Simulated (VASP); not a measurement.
# AlGaN2 (Pna2_1) in VASP: further runs

One crystal, AlGaN2, is run at these levels: PBE; tasks: equation of state.

Program: VASP 6.6.1. These are calculated values, not measurements. Logs are shortened: lines on timing, memory, paths and dates and some standing lists are left out, and cuts for length are marked.

## 1. Starting point

Symmetry: Pna2_1, No. 33, orthorhombic system. Conventional cell: a = 5.493 Å, b = 6.339 Å, c = 5.142 Å, α = 90.00°, β = 90.00°, γ = 90.00°. Al (site symmetry 1) is surrounded by 4 N at 1.90 to 1.91 Å. Around Ga (site symmetry 1) lie 4 N at 1.97 to 1.98 Å. N (site symmetry 1) is surrounded by 2 Al at 1.90 Å and 2 Ga at 1.97 to 1.98 Å. Around N (site symmetry 1) lie 2 Al at 1.90 to 1.91 Å and 2 Ga at 1.97 Å.

The cell was built by a generator and needn't be a form met in nature.

## 2. Equation of state, PBE, 11.19 Å³/atom

Input file INCAR:

```
SYSTEM = AlGaN2
PREC = Accurate
ENCUT = 520
EDIFF = 1E-6
ISMEAR = 0
SIGMA = 0.03
LREAL = .False.
LASPH = .True.
NELM = 100
ALGO = Normal
ISIF = 4
LWAVE = .False.
LCHARG = .False.
GGA = PE
IBRION = 2
NSW = 30
EDIFFG = -0.02
KPAR = 4
```

Input file KPOINTS:

```
regular mesh
0
Gamma
  6 4 6
  0 0 0
```

Input file POSCAR:

```
AlGaN2
1.0
    5.4934000000      0.0000000000      0.0000000000
    0.0000000000      6.3391900000      0.0000000000
    0.0000000000      0.0000000000      5.1417100000
Al Ga N
4 4 8
Direct
    0.5821570000      0.1251200000      0.0007600000
    0.0821570000      0.3748800000      0.0007600000
    0.9178430000      0.6251200000      0.5007600000
    0.4178430000      0.8748800000      0.5007600000
    0.5851150000      0.6247220000      0.0010480000
    0.4148850000      0.3752780000      0.5010480000
    0.9148850000      0.1247220000      0.5010480000
    0.0851150000      0.8752780000      0.0010480000
    0.9112350000      0.1311620000      0.8864110000
    0.4225220000      0.8809820000      0.8717550000
    0.4112350000      0.3688380000      0.8864110000
    0.9225220000      0.6190180000      0.8717550000
    0.5887650000      0.6311620000      0.3864110000
    0.0774780000      0.3809820000      0.3717550000
    0.0887650000      0.8688380000      0.3864110000
    0.5774780000      0.1190180000      0.3717550000
```

Potentials or basis: VASP PAW PBE potentials, release 64 (Al, Ga_d, N).

Started as:

```bash
$ cat potpaw_PBE.64/Al/POTCAR potpaw_PBE.64/Ga_d/POTCAR potpaw_PBE.64/N/POTCAR > POTCAR
$ mpirun -np 4 vasp_std > vasp.out
```

OUTCAR:

```text
SYSTEM = AlGaN2
   PREC = Accurate
   ENCUT = 520
   EDIFF = 1E-6
   ISMEAR = 0
   LREAL = .False.
   LASPH = .True.
   NELM = 100
   ISIF = 4
   GGA = PE
   IBRION = 2
   NSW = 30
   EDIFFG = -0.02

 ion  position               nearest neighbor table
   1  0.582  0.125  0.001-  10 1.90  11 1.90   9 1.90  16 1.91   4 3.15   4 3.15   2 3.17   2 3.17

   2  0.082  0.375  0.001-  12 1.90   9 1.90  11 1.90  14 1.91   3 3.15   3 3.15   1 3.17   1 3.17

   3  0.918  0.625  0.501-  14 1.90  15 1.90  13 1.90  12 1.91   2 3.15   2 3.15   4 3.17   4 3.17

   4  0.418  0.875  0.501-  16 1.90  13 1.90  15 1.90  10 1.91   1 3.15   1 3.15   3 3.17   3 3.17

   5  0.585  0.625  0.001-  10 1.97  12 1.97  11 1.97  13 1.98
   6  0.415  0.375  0.501-  16 1.97  14 1.97  13 1.97  11 1.98
   7  0.915  0.125  0.501-  14 1.97  16 1.97  15 1.97   9 1.98
   8  0.085  0.875  0.001-  12 1.97  10 1.97   9 1.97  15 1.98
   9  0.911  0.131  0.886-   2 1.90   1 1.90   8 1.97   7 1.98
  10  0.423  0.881  0.872-   1 1.90   4 1.91   5 1.97   8 1.97
  11  0.411  0.369  0.886-   1 1.90   2 1.90   5 1.97   6 1.98
  12  0.923  0.619  0.872-   2 1.90   3 1.91   8 1.97   5 1.97
  13  0.589  0.631  0.386-   4 1.90   3 1.90   6 1.97   5 1.98
  14  0.077  0.381  0.372-   3 1.90   2 1.91   7 1.97   6 1.97
  15  0.089  0.869  0.386-   3 1.90   4 1.90   7 1.97   8 1.98
  16  0.577  0.119  0.372-   4 1.90   1 1.91   6 1.97   7 1.97

  LATTYP: Found a simple orthorhombic cell.
 ALAT       =     5.1417100000
 B/A-ratio  =     1.0683994235
 C/A-ratio  =     1.2328952819

  Lattice vectors:

 A1 = (   0.0000000000,   0.0000000000,   5.1417100000)
 A2 = (   5.4934000000,   0.0000000000,   0.0000000000)
 A3 = (   0.0000000000,   6.3391900000,   0.0000000000)

Analysis of symmetry for initial positions (statically):
=====================================================================
 Subroutine PRICEL returns:
 Original cell was already a primitive cell.

 Routine SETGRP: Setting up the symmetry group for a
 simple orthorhombic supercell.

 Subroutine GETGRP returns: Found  4 space group operations
 (whereof  1 operations were pure point group operations)
 out of a pool of  8 trial point group operations.

The static configuration has the point symmetry C_1 .
 The point group associated with its full space group is C_2v.

Analysis of symmetry for dynamics (positions and initial velocities):
=====================================================================
 Subroutine PRICEL returns:
 Original cell was already a primitive cell.

 Routine SETGRP: Setting up the symmetry group for a
 simple orthorhombic supercell.

 Subroutine GETGRP returns: Found  4 space group operations
 (whereof  1 operations were pure point group operations)
 out of a pool of  8 trial point group operations.

The dynamic configuration has the point symmetry C_1 .
 The point group associated with its full space group is C_2v.

 Subroutine INISYM returns: Found  4 space group operations
 (whereof  1 operations are pure point group operations),
 and found     1 'primitive' translations

----------------------------------------------------------------------------------------

                                     Primitive cell

  volume of cell :     179.0534

  direct lattice vectors                    reciprocal lattice vectors
     5.493400000  0.000000000  0.000000000     0.182036626  0.000000000  0.000000000
     0.000000000  6.339190000  0.000000000     0.000000000  0.157748861  0.000000000
     0.000000000  0.000000000  5.141710000     0.000000000  0.000000000  0.194487826

  length of vectors
     5.493400000  6.339190000  5.141710000     0.182036626  0.157748861  0.194487826

  position of ions in fractional coordinates (direct lattice)
     0.582157000  0.125120000  0.000760000
     0.082157000  0.374880000  0.000760000
     0.917843000  0.625120000  0.500760000
     0.417843000  0.874880000  0.500760000
     0.585115000  0.624722000  0.001048000
     0.414885000  0.375278000  0.501048000
[... 8 lines left out ...]
     0.088765000  0.868838000  0.386411000
     0.577478000  0.119018000  0.371755000

  ion indices of the primitive-cell ions
   primitive index   ion index
                 1           1
                 2           2
                 3           3
                 4           4
                 5           5
                 6           6
[... 8 lines left out ...]
                15          15
                16          16

----------------------------------------------------------------------------------------

 KPOINTS: regular mesh

Automatic generation of k-mesh.
 Grid dimensions read from file:
 generate k-points for:    6    4    6

 Generating k-lattice:

  Cartesian coordinates                     Fractional coordinates (reciprocal lattice)
     0.030339438  0.000000000  0.000000000     0.166666667  0.000000000  0.000000000
     0.000000000  0.039437215  0.000000000     0.000000000  0.250000000  0.000000000
     0.000000000  0.000000000  0.032414638     0.000000000  0.000000000  0.166666667

  Length of vectors
     0.030339438  0.039437215  0.032414638

  Shift w.r.t. Gamma in fractional coordinates (k-lattice)
     0.000000000  0.000000000  0.000000000

 Subroutine IBZKPT returns following result:
 ===========================================

 Found     48 irreducible k-points:

 Following reciprocal coordinates:
            Coordinates               Weight
  0.000000  0.000000  0.000000      1.000000
  0.166667  0.000000  0.000000      2.000000
  0.333333  0.000000  0.000000      2.000000
  0.500000  0.000000  0.000000      1.000000
  0.000000  0.250000  0.000000      2.000000
  0.166667  0.250000  0.000000      4.000000
[... 16 lines left out ...]
  0.333333  0.500000  0.166667      4.000000
  0.500000  0.500000  0.166667      2.000000
 [... further k-points ...]
   k-points           NKPTS =     48   k-points in BZ     NKDIM =     48   number of bands    NBANDS=     62
   number of dos      NEDOS =    301   number of ions     NIONS =     16
   total plane-waves  NPLWV =  80640
   dimension x,y,z NGX =    42 NGY =   48 NGZ =   40
   dimension x,y,z NGXF=    84 NGYF=   96 NGZF=   80
   ions per type =               4   4   8
   NGX,Y,Z   is equivalent  to a cutoff of  12.71, 12.59, 12.93 a.u.
   NGXF,Y,Z  is equivalent  to a cutoff of  25.42, 25.18, 25.87 a.u.
 SYSTEM =  AlGaN2
   PREC   = accura    normal or accurate (medium, high low for compatibility)
   ISTART =      0    job   : 0-new  1-cont  2-samecut
   ICHARG =      2    charge: 1-file 2-atom 10-const
   ISPIN  =      1    spin polarized calculation?
   LNONCOLLINEAR =      F non collinear calculations
   LSORBIT =      F    spin-orbit coupling
   LASPH  =      T    aspherical Exc in radial PAW
   ENCUT  =  520.0 eV  38.22 Ry    6.18 a.u.  10.21 11.79  9.56*2*pi/ulx,y,z
   NELM   =    100;   NELMIN=  2; NELMDL= -5     # of ELM steps
   EDIFF  = 0.1E-05   stopping-criterion for ELM
   LREAL  =      F    real-space projection
   EDIFFG = -.2E-01   stopping-criterion for IOM
   NSW    =     30    number of steps for IOM
   IBRION =      2    ionic relax: 0-MD 1-quasi-New 2-CG
   NFREE  =      1    steps in history (QN), initial steepest desc. (CG)
   ISIF   =      4    stress and relaxation
   ISYM   =      2    0-nonsym 1-usesym 2-fastsym
   POTIM  = 0.5000    time-step for ionic-motion
   TEBEG  =    0.0;   TEEND  =   0.0 temperature during run
   PSTRESS=    0.0 pullay stress
   NELECT =     104.0000    total number of electrons
   NUPDOWN=      -1.0000    fix difference up-down
   EMIN   =  10.00;   EMAX   =-10.00  energy-range for DOS
   EFERMI =   0.00;   METHOD = LEGACY
   ISMEAR =     0;   SIGMA  =   0.03  broadening in eV -4-tet -1-fermi 0-gaus
   EFERMI_NEDOS =   21; number of points for ismear=-14 and -15
   IALGO  =     38    algorithm
   IMIX   =      4    mixing-type and parameters
     AMIX     =   0.40;   BMIX     =  1.00
     AMIX_MAG =   1.60;   BMIX_MAG =  1.00
  volume/ion in A,a.u.               =      11.19        75.52
  Fermi-wavevector in a.u.,A,eV,Ry     =   1.365919  2.581213 25.384878  1.865736
  Thomas-Fermi vector in A             =   2.492106
   LORBIT       =      0    0 simple, 1 ext, 2 COOP (PROOUT), +10 PAW based schemes
   GGA     = PE    functional components
   LHFCALC =     F    Hartree Fock is set to
   AEXX    =    0.0000 exact exchange contribution
   IVDW    =     0    specifies the selected vdW correction
   LEPSILON=     F    determine dielectric tensor
   LRPA    =     F    only Hartree local field effects (RPA)
 conjugate gradient relaxation of ions
 non-spin polarized calculation
 Gauss-broadening in eV      SIGMA  =   0.03
  energy-cutoff  :      520.00
  volume of cell :      179.05
 maximum number of plane-waves:      4860
 NGX is ok and might be reduce to    42
   NGX = 21   NGY = 23   NGZ = 19

 number of electron     104.0000003 magnetization

 Free energy of the ion-electron system (eV)
  ---------------------------------------------------
  ext. energy  EPLUGINS =         0.00000000
  ---------------------------------------------------
  free energy    TOTEN  =      -108.16781339 eV

  energy without entropy =     -108.16781339  energy(sigma->0) =     -108.16781339

 E-fermi :   5.5370     XC(G=0): -11.1977

 val. band max:        5.3862213134   @ k =   0.0000   0.0000   0.0000
 cond. band min:       8.2585076940   @ k =   0.0000   0.0000   0.0000
 fundamental gap:      2.8722863806
 Fermi energy:         5.5369869300

 k-point     1 :       0.0000    0.0000    0.0000
  band No.  band energies     occupation
      1      -9.9375      2.00000
      2      -8.9262      2.00000
      3      -8.9252      2.00000
      4      -8.6608      2.00000
      5      -8.6237      2.00000
      6      -8.6228      2.00000
[... 54 lines left out ...]
     61      13.1231      0.00000
     62      13.6159      0.00000

 k-point     2 :       0.1667    0.0000    0.0000
  band No.  band energies     occupation
      1      -9.8624      2.00000
      2      -8.9600      2.00000
      3      -8.9102      2.00000
      4      -8.6938      2.00000
      5      -8.6259      2.00000
      6      -8.6188      2.00000
[... 54 lines left out ...]
     61      12.4250      0.00000
     62      13.2126      0.00000

 k-point     3 :       0.3333    0.0000    0.0000
  band No.  band energies     occupation
      1      -9.6532      2.00000
      2      -9.1005      2.00000
      3      -8.8698      2.00000
      4      -8.7617      2.00000
      5      -8.6263      2.00000
      6      -8.6154      2.00000
[... 1354 lines left out ...]
     61      12.7473      0.00000
     62      12.9345      0.00000

 k-point    24 :       0.5000    0.5000    0.1667
  band No.  band energies     occupation
      1      -9.1244      2.00000
      2      -9.1162      2.00000
      3      -8.9185      2.00000
      4      -8.9181      2.00000
      5      -8.6298      2.00000
      6      -8.6261      2.00000
[... 54 lines left out ...]
     61      12.6653      0.00000
     62      12.7441      0.00000

 [... further k-points ...]
[... 5 lines left out ...]
  --------------------------------------------------------------------------------------
  -------------------------------------------------------------------------------------
  Total        0.0064904     -0.0050710     -0.0027775      0.0000000      0.0000000      0.0000000
  in kB        0.0580763     -0.0453752     -0.0248533      0.0000000      0.0000000      0.0000000
  external PRESSURE =      -0.0040508 kB  Pullay stress =       0.0000000 kB

 VOLUME and BASIS-vectors are now :
 -----------------------------------------------------------------------------
  energy-cutoff  :      520.00
  volume of cell :      179.05
      direct lattice vectors                 reciprocal lattice vectors
     5.493400000  0.000000000  0.000000000     0.182036626  0.000000000  0.000000000
     0.000000000  6.339190000  0.000000000     0.000000000  0.157748861  0.000000000
     0.000000000  0.000000000  5.141710000     0.000000000  0.000000000  0.194487826

 POSITION                                       TOTAL-FORCE (eV/Angst)
 -----------------------------------------------------------------------------------
      3.19802      0.79316      0.00391         0.000101      0.000617     -0.000897
      0.45132      2.37644      0.00391         0.000101     -0.000617     -0.000897
      5.04208      3.96275      2.57476        -0.000101      0.000617     -0.000897
      2.29538      5.54603      2.57476        -0.000101     -0.000617     -0.000897
      3.21427      3.96023      0.00539        -0.003155      0.001427      0.001658
      2.27913      2.37896      2.57624         0.003155     -0.001427      0.001658
[... 8 lines left out ...]
      0.48762      5.50773      1.98681         0.000406      0.001880     -0.000823
      3.17232      0.75448      1.91146         0.005194     -0.000602      0.000062
 -----------------------------------------------------------------------------------
    total drift:                                0.000000      0.000000      0.000824

  FREE ENERGIE OF THE ION-ELECTRON SYSTEM (eV)
  ---------------------------------------------------
  free  energy   TOTEN  =      -108.1678133861 eV

  energy  without entropy=     -108.1678133861  energy(sigma->0) =     -108.16781339

 reached required accuracy - stopping structural energy minimisation
```

It took 2 min on 4 MPI ranks of Intel Xeon 6975P-C (Granite Rapids), shared host; peak memory 0.53 GiB.

Results:

```yaml
Free_energy: -108.1678 eV
Pressure: 0.0 GPa
Largest_force: 0.005 eV/Å
Band_gap_on_the_k_mesh: 2.87 eV, direct
```

## 3. Equation of state, PBE, 10.86 Å³/atom (volume scaled by 0.97)

INCAR is that of step 2.

KPOINTS is that of step 2.

POSCAR, as its differences from that of step 2:

```diff
@@ -2,5 +2,5 @@
 1.0
-    5.4934000000      0.0000000000      0.0000000000
-    0.0000000000      6.3391900000      0.0000000000
-    0.0000000000      0.0000000000      5.1417100000
+    5.4379073171      0.0000000000      0.0000000000
+    0.0000000000      6.2751533996      0.0000000000
+    0.0000000000      0.0000000000      5.0897699842
 Al Ga N
```

Potentials or basis: VASP PAW PBE potentials, release 64 (Al, Ga_d, N).

Started as:

```bash
$ cat potpaw_PBE.64/Al/POTCAR potpaw_PBE.64/Ga_d/POTCAR potpaw_PBE.64/N/POTCAR > POTCAR
$ mpirun -np 4 vasp_std > vasp.out
```

It took 1.8 min on 4 MPI ranks of Intel Xeon 6975P-C (Granite Rapids), shared host; peak memory 0.52 GiB.

It converged, with:

```
Free energy            : -108.0681 eV
Pressure               : 5.9 GPa
Largest force          : 0.015 eV/Å
Band gap on the k mesh : 3.10 eV, direct
```

## 4. Equation of state, PBE, 11.53 Å³/atom (volume scaled by 1.03)

INCAR is that of step 3.

KPOINTS is that of step 3.

POSCAR, as its differences from that of step 3:

```diff
@@ -2,5 +2,5 @@
 1.0
-    5.4379073171      0.0000000000      0.0000000000
-    0.0000000000      6.2751533996      0.0000000000
-    0.0000000000      0.0000000000      5.0897699842
+    5.5477936365      0.0000000000      0.0000000000
+    0.0000000000      6.4019583396      0.0000000000
+    0.0000000000      0.0000000000      5.1926213308
 Al Ga N
```

Started as:

```bash
$ cat potpaw_PBE.64/Al/POTCAR potpaw_PBE.64/Ga_d/POTCAR potpaw_PBE.64/N/POTCAR > POTCAR
$ mpirun -np 4 vasp_std > vasp.out
```

It took 1.9 min on 4 MPI ranks of Intel Xeon 6975P-C (Granite Rapids), shared host; peak memory 0.54 GiB.

Results (log left out):

```yaml
Free_energy: -108.0832 eV
Pressure: -5.1 GPa
Largest_force: 0.015 eV/Å
Band_gap_on_the_k_mesh: 2.65 eV, direct
```

## 5. Equation of state, PBE, 10.52 Å³/atom (volume scaled by 0.94)

INCAR is that of step 4.

KPOINTS is that of step 4.

POSCAR, as its differences from that of step 4:

```diff
@@ -2,5 +2,5 @@
 1.0
-    5.5477936365      0.0000000000      0.0000000000
-    0.0000000000      6.4019583396      0.0000000000
-    0.0000000000      0.0000000000      5.1926213308
+    5.3812583296      0.0000000000      0.0000000000
+    0.0000000000      6.2097824645      0.0000000000
+    0.0000000000      0.0000000000      5.0367476910
 Al Ga N
```

Started as:

```bash
$ cat potpaw_PBE.64/Al/POTCAR potpaw_PBE.64/Ga_d/POTCAR potpaw_PBE.64/N/POTCAR > POTCAR
$ mpirun -np 4 vasp_std > vasp.out
```

Run time: 2.1 min. Hardware: 4 MPI ranks of Intel Xeon 6975P-C (Granite Rapids), shared host; peak memory 0.52 GiB.

It converged, with:

| Property | Result |
| --- | --- |
| Free energy | -107.7533 eV |
| Pressure | 12.9 GPa |
| Largest force | 0.019 eV/Å |
| Band gap on the k mesh | 3.34 eV, direct |

## 6. Equation of state, PBE, 11.86 Å³/atom (volume scaled by 1.06)

INCAR is that of step 5.

KPOINTS is that of step 5.

POSCAR, as its differences from that of step 5:

```diff
@@ -2,5 +2,5 @@
 1.0
-    5.3812583296      0.0000000000      0.0000000000
-    0.0000000000      6.2097824645      0.0000000000
-    0.0000000000      0.0000000000      5.0367476910
+    5.6011410787      0.0000000000      0.0000000000
+    0.0000000000      6.4635194078      0.0000000000
+    0.0000000000      0.0000000000      5.2425534452
 Al Ga N
```

Potentials or basis: VASP PAW PBE potentials, release 64 (Al, Ga_d, N).

Started as:

```bash
$ cat potpaw_PBE.64/Al/POTCAR potpaw_PBE.64/Ga_d/POTCAR potpaw_PBE.64/N/POTCAR > POTCAR
$ mpirun -np 4 vasp_std > vasp.out
```

It took 2.6 min on 4 MPI ranks of Intel Xeon 6975P-C (Granite Rapids), shared host; peak memory 0.56 GiB.

The run converged. Its results:

```
Free energy            : -107.8411 eV
Pressure               : -9.4 GPa
Largest force          : 0.010 eV/Å
Band gap on the k mesh : 2.44 eV, direct
```

## 7. Equation of state, PBE, 10.18 Å³/atom (volume scaled by 0.91)

INCAR is that of step 6.

KPOINTS is that of step 6.

POSCAR, as its differences from that of step 6:

```diff
@@ -2,5 +2,5 @@
 1.0
-    5.6011410787      0.0000000000      0.0000000000
-    0.0000000000      6.4635194078      0.0000000000
-    0.0000000000      0.0000000000      5.2425534452
+    5.3233908520      0.0000000000      0.0000000000
+    0.0000000000      6.1430054347      0.0000000000
+    0.0000000000      0.0000000000      4.9825849160
 Al Ga N
```

Started as:

```bash
$ cat potpaw_PBE.64/Al/POTCAR potpaw_PBE.64/Ga_d/POTCAR potpaw_PBE.64/N/POTCAR > POTCAR
$ mpirun -np 4 vasp_std > vasp.out
```

It took 3.2 min on 4 MPI ranks of Intel Xeon 6975P-C (Granite Rapids), shared host; peak memory 0.51 GiB.

The run converged. Its results:

```
Free energy            : -107.1869 eV
Pressure               : 21.0 GPa
Largest force          : 0.014 eV/Å
Band gap on the k mesh : 3.59 eV, direct
```

## 8. Equation of state, PBE, 12.20 Å³/atom (volume scaled by 1.09)

INCAR is that of step 7.

KPOINTS is that of step 7.

POSCAR, as its differences from that of step 7:

```diff
@@ -2,5 +2,5 @@
 1.0
-    5.3233908520      0.0000000000      0.0000000000
-    0.0000000000      6.1430054347      0.0000000000
-    0.0000000000      0.0000000000      4.9825849160
+    5.6534912259      0.0000000000      0.0000000000
+    0.0000000000      6.5239296327      0.0000000000
+    0.0000000000      0.0000000000      5.2915521118
 Al Ga N
```

Started as:

```bash
$ cat potpaw_PBE.64/Al/POTCAR potpaw_PBE.64/Ga_d/POTCAR potpaw_PBE.64/N/POTCAR > POTCAR
$ mpirun -np 4 vasp_std > vasp.out
```

It took 2.6 min on 4 MPI ranks of Intel Xeon 6975P-C (Granite Rapids), shared host; peak memory 0.58 GiB.

Results (log left out):

```yaml
Free_energy: -107.4644 eV
Pressure: -13.1 GPa
Largest_force: 0.016 eV/Å
Band_gap_on_the_k_mesh: 2.24 eV, direct
```
